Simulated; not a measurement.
Input

```yaml
crystal:
  lattice:
    - [3.3859389865, 0.0, 0.0]
    - [-1.6929694932, 2.932309178, 0.0]
    - [0.0, 0.0, 5.60916998]
  atoms:
    - { symbol: Sb, position: [0.3333333333, 0.6666666667, 0.25] }
    - { symbol: Sb, position: [0.6666666667, 0.3333333333, 0.75] }
hamiltonian:
  xc: revpbe
  pseudopotentials:
    kind: paw
    paw:
      Sb: "pseudopotentials/Sb.paw"
basis:
  ecutwfc: 420
  fft_grid_basis: typed
kpoints:
  mp_grid: { grid: [18, 18, 9], shift: [0, 0, 0] }
magnetization:
  spin_polarized: false
scf:
  occupations: { method: fermi_dirac, width: 0.1 }
output:
  write_density: true
  write_potential: true
  elf: true
  volumetric_format: npy
```

and its output:

```
Engine: dft, x86_64-unknown-linux-gnu
Pseudopotentials: kind: paw
Pseudopotential: Sb, paw, valence charge 15, recommended cutoff 420 eV (normal) 
Functional definition: revPBE
  parameter kappa = 1.245
  parameter beta = 0.06672455060314922
  exchange = pbe_x(kappa = kappa, mu = beta*pi^2/3)
  correlation = pbe_c(beta = beta)
Crystal: 2 atoms, lattice volume = 55.691 Å³
Basis set: ecut = 420 eV, 1099 PW (Γ)
Bands: 19, of which v1, the nominal top of the filled ones, is band 15 counted from 1 (14 counted from 0)
Symmetry: 24 space group operations
Space group: P63/mmc (ITA 194), of the structure as read, at distance tolerance 3.8e-5 Å
k-points: 185 of 2916
Non-local potential: Sb, projectors of the file, l = 0: 2, l = 1: 2, l = 2: 2, l = 3: 2
PAW form: soft (Blöchl's): semilocal exchange-correlation on the pseudo side does not see the compensation charge
PAW frozen core: Sb, regenerated for the run's functional, and the local potential with it (the file was generated under x = pbe(κ = 0.804, μ = 0.2195149727645171), c = pbe(β = 0.06672455060314922))
PAW one-centre angular grid: Sb, 590 points (default); XC on 64 Gauss nodes
Initial density: superposition of atomic densities (neutral atoms: chi_scale 0, normalization atom), corrected by the library's trained network
Initial wavefunctions: pseudopotential atomic-orbital guess
Functional: x = revpbe(κ = 1.245, μ = 0.2195149727645171), c = pbe(β = 0.06672455060314922)
SCF iter   1: F=—  HF=-12980.779145 eV  |F-HF|=—  |Δ(HF+E_count)|=         —  Δρ=2.47e-3  dr2=1.54e-3  ethr=1.77e-3  ⟨swp⟩=5.6  Hψ=16860  notcnv=0
SCF iter   2: F=—  HF=-12980.777850 eV  |F-HF|=—  |Δ(HF+E_count)|=   1.30e-3  Δρ=9.66e-4  dr2=3.31e-4  ethr=5.14e-6  ⟨swp⟩=2.0  Hψ=7644  notcnv=0
SCF iter   3: F=—  HF=-12980.778026 eV  |F-HF|=—  |Δ(HF+E_count)|=   1.76e-4  Δρ=5.33e-4  dr2=1.08e-4  ethr=1.10e-6  ⟨swp⟩=1.0  Hψ=3499  notcnv=0
SCF iter   4: F=—  HF=-12980.778100 eV  |F-HF|=—  |Δ(HF+E_count)|=   7.37e-5  Δρ=5.36e-5  dr2=1.21e-6  ethr=3.61e-7  ⟨swp⟩=2.0  Hψ=4420  notcnv=0
SCF iter   5: F=—  HF=-12980.778098 eV  |F-HF|=—  |Δ(HF+E_count)|=   1.63e-6  Δρ=1.17e-5  dr2=5.45e-8  ethr=4.04e-9  ⟨swp⟩=2.4  Hψ=5254  notcnv=0
SCF iter   6: F=-12980.778098 eV  HF=-12980.778098 eV  |F-HF|=1.72e-9  |Δ(HF+E_count)|=   1.71e-8  Δρ=1.92e-6  dr2=1.42e-9  ethr=1.82e-10  ⟨swp⟩=1.4  Hψ=11012  notcnv=0
SCF 1 converged in 6 iterations: F = -12980.778098 eV  dr2 = 1.42e-9
SCF converged after 6 iterations
Free energy (F): -12980.778098 eV
Harris-Foulkes:  -12980.778098 eV  (|F-HF|=1.72e-9)
Internal energy: -12980.732158 eV  (E = F + TS)
E sigma→0 (E₀):  -12980.755128 eV
Entropy (-TS):   -0.045940 eV (-22.970 meV/atom)
Fermi energy:    11.248079 eV
--- Per-component energies (eV) ---
  E_band       = -301.966400
  E_kinetic    = 411.456822
  E_local      = -2919.125376  (includes V_loc(G=0)·N_el)
  E_nonlocal   = 721.901200
  E_hartree    = 1330.041885
  E_xc         = -276.645989
  E_vxc        = -191.528874  (∫ρ·V_xc dr)
  E_paw        = -9161.173935  (= ΣΔE_a)
  E_vpaw       = -984.754383  (= ΣTr[D̂ρ^β])
  E_aug_tail   = -0.000003  (compensation charges beyond the density's cutoff)
  E_ewald      = -3087.172939
  E_core_change = -0.013823  (= ΣΔE_core)
  E_smearing   = -0.045940  (= −TS)
  E_closure    = 0.000000  (closes the sum)
  Σ components = -12980.778098   (vs F -12980.778098, Δ=0.00e0)
--- Band table (eV; the first three rows and the last of 185) ---
  k-point 0: bands = ["-18.1288", "-18.1196", "-18.1196", "-18.1184", "-18.1162", "-18.1162", "-18.1031", "-18.1031", "-18.0624", "-18.0624", "-1.4378", "2.0255", "5.5952", "14.8173", "14.8173", "16.1940", "16.3189", "16.3189", "19.0572"]
  k-point 1: bands = ["-18.1284", "-18.1207", "-18.1207", "-18.1187", "-18.1167", "-18.1167", "-18.1007", "-18.1007", "-18.0632", "-18.0632", "-1.3799", "1.7658", "5.9733", "14.8595", "14.8595", "15.5651", "16.2755", "16.2755", "19.1027"]
  k-point 2: bands = ["-18.1274", "-18.1225", "-18.1225", "-18.1195", "-18.1181", "-18.1181", "-18.0950", "-18.0950", "-18.0656", "-18.0656", "-1.2067", "1.1950", "6.8980", "14.1911", "14.9828", "14.9828", "16.1468", "16.1468", "19.2394"]
  k-point 184: bands = ["-18.1253", "-18.1253", "-18.1087", "-18.0959", "-18.0845", "-18.0844", "-18.0844", "-18.0827", "-18.0600", "-18.0600", "3.4266", "3.4266", "7.1891", "7.1891", "7.8840", "8.3652", "13.8709", "13.8709", "18.3140"]
```

Cost: the run behind this (2 atoms in its input) took 2.3 s of wall time on 2 threads of Intel Xeon 6975P-C (Granite Rapids). The host was shared, and the program was a development build.
